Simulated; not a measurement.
**BiSb: from a first guess to the relaxed wurtzite type**

First guess:

```xyz
4
Lattice="4.5559 0.0000 0.0000 -2.2779 3.9455 0.0000 0.0000 0.0000 7.4260" Properties=species:S:1:pos:R:3 pbc="T T T"
Bi    0.0000    2.6303    0.0000
Bi    2.2779    1.3152    3.7130
Sb    0.0000    2.6303    2.7922
Sb    2.2779    1.3152    6.5052
```

Method: DFT, PBE, PAW with the program's default frozen-core files, scalar-relativistic.

Cell and atoms relax within the symmetry of the start on a 8×8×5 k mesh with 0.05 eV Fermi–Dirac smearing.

The start is built from a prototype, known or not as a phase of this compound; the cutoff is 420 eV.

No spin–orbit coupling, which matters for the heavy atoms here.

(1) What is the pressure of the first guess?

(2) What does it relax to?

(3) How much energy does the relaxation release?

## Answers

(1) 18.65 GPa.

(2) a = 5.359 Å, b = 5.359 Å, c = 6.881 Å, α = 90.00°, β = 90.00°, γ = 120.00° (conventional cell), 42.78 Å³ per atom:
```xyz
4
Lattice="5.3591 0.0000 0.0000 -2.6796 4.6411 0.0000 0.0000 0.0000 6.8806" Properties=species:S:1:pos:R:3 pbc="T T T"
Bi    0.0000    3.0941   -0.2004
Bi    2.6796    1.5470    3.2399
Sb    0.0000    3.0941    2.7875
Sb    2.6796    1.5470    6.2278
```

(3) 580 meV/atom.

Cost: the run behind this (4 atoms in its input) took 2.6 min (wall time) on one thread (processor not recorded). Launch command: `dft run input.yaml --threads 1 --pin off --max-ram 3072MiB --backend cpu --events-out ev --progress --plain --runs-dir out`. The program was a development build.
